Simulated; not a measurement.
## Phonon dispersion of Ca₃SnO

Computed with DFT PBE, scalar-relativistic, plane waves, PAW. Settings: 420 eV plane-wave cutoff, Γ-centred 8×8×8 mesh, Fermi-Dirac smearing of 0.15 eV. No spin polarisation. Phonons by linear response, acoustic sum rule imposed.

The cell, relaxed at this level:
```yaml
crystal:
  lattice:
    - [4.84369, 0.00000, 0.00000]
    - [0.00000, 4.84369, 0.00000]
    - [0.00000, 0.00000, 4.84369]
  atoms:
    - { symbol: Ca, position: [0.00000, 0.50000, 0.50000] }
    - { symbol: Ca, position: [0.50000, 0.50000, 0.00000] }
    - { symbol: Ca, position: [0.50000, 0.00000, 0.50000] }
    - { symbol: Sn, position: [0.00000, 0.00000, 0.00000] }
    - { symbol: O, position: [0.50000, 0.50000, 0.50000] }
```

The cell has the antiperovskite type, in a space group that the Crystallography Open Database lists for this formula; it was reached from a generator's guess. In a metal, frequencies and elastic constants depend on the k mesh and the smearing, soft modes and shear constants most. Some empty bands missed the eigensolver's threshold. Spin–orbit coupling is left out, which matters for heavy elements. A semilocal functional can close a gap that the real compound has.

Force constants from linear response on a 2×2×2 q mesh.

Path: Γ–X–M–Γ–R–X | R–M. Only the points of the 2×2×2 mesh were computed; the rest is interpolation, which is rough on so few points. On the mesh no mode is imaginary. Distance along the path (Å⁻¹), then the branches (cm⁻¹, negative for imaginary):
```
0.000  0 0 0 117 117 117 149 149 149 239 239 239 277 277 277
0.162  31 31 44 117 117 124 149 150 150 237 237 238 277 277 293
0.324  58 58 80 117 117 142 147 153 153 233 233 236 278 278 327
0.486  77 77 100 114 114 146 160 160 163 227 227 232 279 279 359
0.649  86 86 106 111 111 146 163 163 173 224 224 229 279 279 371
0.811  86 86 99 116 121 127 162 162 191 205 222 249 277 286 364
0.973  84 88 94 105 129 132 160 160 185 214 214 270 274 301 348
1.135  77 90 94 96 143 146 157 158 168 201 230 271 285 316 330
1.297  73 90 94 94 154 155 155 156 156 193 237 270 291 322 322
1.526  76 88 96 97 142 142 152 156 178 208 224 272 281 322 323
1.756  60 75 96 117 125 135 142 153 189 206 225 261 276 314 315
1.985  32 43 65 118 120 127 143 150 157 229 236 244 277 292 292
2.214  0 0 0 117 117 117 149 149 149 239 239 239 277 277 277
2.495  43 43 77 120 120 135 137 157 157 228 228 250 290 290 291
2.776  75 75 96 108 114 114 174 174 184 206 206 280 307 307 309
3.057  80 86 86 97 99 99 164 164 208 208 210 308 320 320 323
3.338  70 70 70 98 98 98 155 155 213 213 213 322 329 329 329
3.567  75 83 85 97 98 98 157 164 205 211 214 311 320 322 328
3.796  87 89 96 97 103 116 158 190 190 203 209 289 300 304 337
4.026  85 88 98 110 120 133 142 185 193 200 215 260 284 286 359
4.255  86 86 106 111 111 146 163 163 173 224 224 229 279 279 371
4.336  70 73 73 98 98 98 155 156 212 212 214 320 327 329 329
4.498  71 88 88 96 99 99 155 167 204 204 221 307 317 327 327
4.660  72 93 95 95 117 117 154 182 189 189 230 285 304 324 324
4.823  73 90 94 94 143 143 154 168 168 192 236 271 293 322 322
```

Run time: the PBE phonon run behind this took 17 min of wall time on one thread of Arm Neoverse V2, with a peak memory of 1.5 GiB. Command: `dft run input.yaml --threads 1 --pin off --max-ram 2560MiB --backend cpu --events-out ev --progress --plain --runs-dir out`. The host was shared, and the program was a development build.
